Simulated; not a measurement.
Theory: DFT PBE, scalar-relativistic, plane waves, PAW. Settings: cutoff 420 eV, Γ-centred meshes spaced at most about 0.3 Å⁻¹, and about 0.25 Å⁻¹ or finer for metals (2π included), Gaussian smearing. Collinear spin in cells that started with moments and kept them past the coarse steps, no spin elsewhere.

All energies are static (0 K, no zero-point motion).

Two forms of YF₄ were relaxed alike.

1. (site moments F 0.7, 0.1 (×3) μB)

```cif
data_structure
_symmetry_space_group_name_H-M 'Pm-3m'
_symmetry_Int_Tables_number 221
_cell_length_a 4.0132
_cell_length_b 4.0132
_cell_length_c 4.0132
_cell_angle_alpha 90.000
_cell_angle_beta 90.000
_cell_angle_gamma 90.000
_cell_volume 64.63
loop_
_atom_site_label
_atom_site_type_symbol
_atom_site_symmetry_multiplicity
_atom_site_Wyckoff_symbol
_atom_site_fract_x
_atom_site_fract_y
_atom_site_fract_z
_atom_site_occupancy
Y1 Y 1 a 0.00000 0.00000 0.00000 1
F1 F 1 b 0.50000 0.50000 0.50000 1
F2 F 3 c 0.00000 0.50000 0.50000 1
```

2. (site moments F 0.5 (×2) μB)

```cif
data_structure
_symmetry_space_group_name_H-M 'I4/mmm'
_symmetry_Int_Tables_number 139
_cell_length_a 4.3372
_cell_length_b 4.3372
_cell_length_c 9.2726
_cell_angle_alpha 90.000
_cell_angle_beta 90.000
_cell_angle_gamma 90.000
_cell_volume 174.43
loop_
_atom_site_label
_atom_site_type_symbol
_atom_site_symmetry_multiplicity
_atom_site_Wyckoff_symbol
_atom_site_fract_x
_atom_site_fract_y
_atom_site_fract_z
_atom_site_occupancy
Y1 Y 2 a 0.00000 0.00000 0.00000 1
F1 F 4 e 0.00000 0.00000 0.24181 1
F2 F 4 c 0.00000 0.50000 0.00000 1
```

Question: Which is lower in energy, and by how much?

Answer: Cell 2 is lower, by 1.29 eV/atom. Cell 1 has space group Pm-3m (No. 221), 12.9 Å³/atom and no gap on its mesh; cell 2 has space group I4/mmm (No. 139), 17.4 Å³/atom and no gap. Counting F atoms around Y (those within 1.25 times the shortest such distance or 1.15 times the sum of covalent radii; a plus sign parts nearer from farther groups), cell 1 has Y 12+8 and cell 2 has Y 6. Both come from invented guesses. A third cell relaxed alike, in Im-3m, lies 94 meV/atom below the lower of the two.

Weakly bound directions are ill-defined at this level, which has no dispersion term (I4/mmm), and this can change margins and order among such cells. The magnetic state reached may not be the lowest. Cells relaxed within their symmetry can be saddle points. Some types were kept out of the candidates beforehand, so the set may lack a known form.

Run times: 3 of the runs behind this (PBE cell relaxation; inputs of 5 atoms) needed 8.4 to 75 s of wall time each, on one thread of AMD EPYC 9R45 (Zen 5). Launch command: `dft run input.yaml --threads 1 --pin off --max-ram 2560MiB --backend cpu --events-out ev --progress --plain --runs-dir out`. The hosts were shared with other jobs. The program was a development build.
